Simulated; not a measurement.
## How far is this Zn₂SeS from the hull?

All numbers below come from DFT PBE, scalar-relativistic, plane waves, PAW. All cells share a 420 eV cutoff and Γ-centred k meshes spaced at most about 0.3 Å⁻¹ (2π included). No spin polarisation.

The zero of energy is the elements' standard structures at the same level; no fitted shifts are applied.

Temperature and zero-point effects are left out. The reference forms of S and Se are held partly by dispersion forces, which this level lacks.

The competitors are the elements and 6 reference phases of this chemical system (from databases or known types: Zn2SeS, ZnS, ZnS2, ZnS3, ZnSe, ZnSe2), relaxed at the same level; other known phases may be missing.

The candidate was reached from: Hg2SeS type (P-4m2).

```yaml
crystal:
  lattice:
    - [3.95114, 0.00000, 0.00000]
    - [0.00000, 3.95114, 0.00000]
    - [0.00000, 0.00000, 5.58807]
  atoms:
    - { symbol: Zn, position: [0.50000, 0.00000, 0.73700] }
    - { symbol: Zn, position: [0.00000, 0.50000, 0.26300] }
    - { symbol: Se, position: [0.50000, 0.50000, 0.00000] }
    - { symbol: S, position: [0.00000, 0.00000, 0.50000] }
```

The lowest competing mixture at this composition:

```
phase      space group             source  share of atoms  ΔE_f (eV/atom)
  ZnS  F-43m (No. 216)                COD          0.5000          -0.822
 ZnSe  F-43m (No. 216)  Materials Project          0.5000          -0.713
```

Question: What are the hull's energy here, the candidate's formation energy and its margin?

Answer: The hull lies at -0.767 eV/atom, the weighted sum of the last column. The candidate has -0.758 eV/atom, which is 9 meV/atom above it (10 meV/atom from unrounded values). The same end was reached from a Materials Project cell. Such a margin is small enough for a metastable phase. Checks: phonons real on a 2×2×1 q mesh, imaginary between its points (to 16i cm⁻¹, which can come from the interpolation).
